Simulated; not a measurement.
# NaFeAs (P4/nmm): equation of state

An exercise on one series of results from a longer session: the logs are not shown, and one member is left open.

Computed with an electronic-structure code (DFT PBE, scalar-relativistic, plane waves, PAW, unless a step's input says otherwise).

Spin polarisation is switched off on purpose; where the compound carries moments, volume, stiffness and gap are then not the real material's.

### Starting point

It takes space group P4/nmm (No. 129, tetragonal). The conventional cell has a = 3.918 Å, b = 3.918 Å, c = 6.916 Å, α = 90.00°, β = 90.00°, γ = 90.00°. Around Na (site symmetry 4mm) lie 5 As at 2.99 to 3.23 Å and 4 Fe at 3.10 Å. Around Fe (site symmetry -4m2) lie 4 As at 2.34 Å. Around As (site symmetry 4mm) lie 4 Fe at 2.34 Å and 5 Na at 2.99 to 3.23 Å.

As a file:

```
Na Fe As
1.0
     3.91805    0.00000    0.00000
     0.00000    3.91805    0.00000
     0.00000    0.00000    6.91575
Na Fe As
2 2 2
Direct
  0.50000 0.00000 0.65309
  0.00000 0.50000 0.34691
  0.00000 0.00000 0.00000
  0.50000 0.50000 0.00000
  0.50000 0.00000 0.18550
  0.00000 0.50000 0.81450
```

This cell comes from an earlier session at PBE: 17.694 Å³/atom at 0.00 GPa, on a 10×10×6 mesh.

Volume factors to run: 0.980, 1.020, 0.960, 1.040.

Set-up of the first run:

File input.yaml:

```yaml
crystal:
  lattice:
    - [3.8917508575, 0.0, 0.0]
    - [0.0, 3.8917508575, 0.0]
    - [0.0, 0.0, 6.8693375536]
  atoms:
    - { symbol: Na, position: [0.5, 0.0, 0.6530877643] }
    - { symbol: Na, position: [0.0, 0.5, 0.3469122357] }
    - { symbol: Fe, position: [0.0, 0.0, 0.0] }
    - { symbol: Fe, position: [0.5, 0.5, 0.0] }
    - { symbol: As, position: [0.5, 0.0, 0.1854962439] }
    - { symbol: As, position: [0.0, 0.5, 0.8145037561] }
basis:
  ecutwfc: 420
  ecutrho_ratio: 4
kpoints:
  mp_grid: { grid: [10, 10, 6] }
hamiltonian:
  xc: pbe
scf:
  occupations: { method: gaussian, width: 0.05 }
output:
  forces: true
  stress: true
  eigenvalues: true
relax:
  f_tol: 0.01
  max_steps: 40
  cell: { stress_tol: 0.1, fix: [volume] }
```

Command:

```sh
dft run input.yaml --threads 2 --pin off --max-ram 5120MiB --backend cpu --events-out ev --progress --plain --runs-dir out
```

Steps of the session up to this table: Volume × 0.980; Scaling the volume by 1.020; At 0.960 of the relaxed volume; Scaling the volume by 1.040.

One of the session's tables, all rows but one given; the rest of the session is left out.

It belongs to the step «The fit». 

| volume (Å³/atom) | energy (meV/atom) | pressure (GPa) |
| --- | --- | --- |
| 16.986 | 4.51 | 2.18 |
| 17.340 | ? | ? |
| 17.694 | 0.00 | 0.00 |
| 18.048 | 0.88 | -0.79 |
| 18.402 | 3.25 | -1.36 |

Q: Estimate the row for volume (Å³/atom) = 17.340 from the others.

Worked estimate for «energy (meV/atom)». A straight line through the neighbours (16.986, 4.51) and (17.694, 0.00) gives 4.51 + (0.00 − 4.51) × (17.340 − 16.986) / (17.694 − 16.986) = 2.25; a parabola fitted to 3 rows on both sides gives 1.21.

**Answer.** energy (meV/atom): 1.06; pressure (GPa): 0.99. In «energy (meV/atom)» the line misses by +1.19 and the parabola by +0.15.

Time and hardware: 5 of the runs behind this (inputs of 6 atoms) took 41 to 77 s of wall time each (median 46 s), on 2 threads of Arm Neoverse V2. The hosts were shared, and the program was a development build.
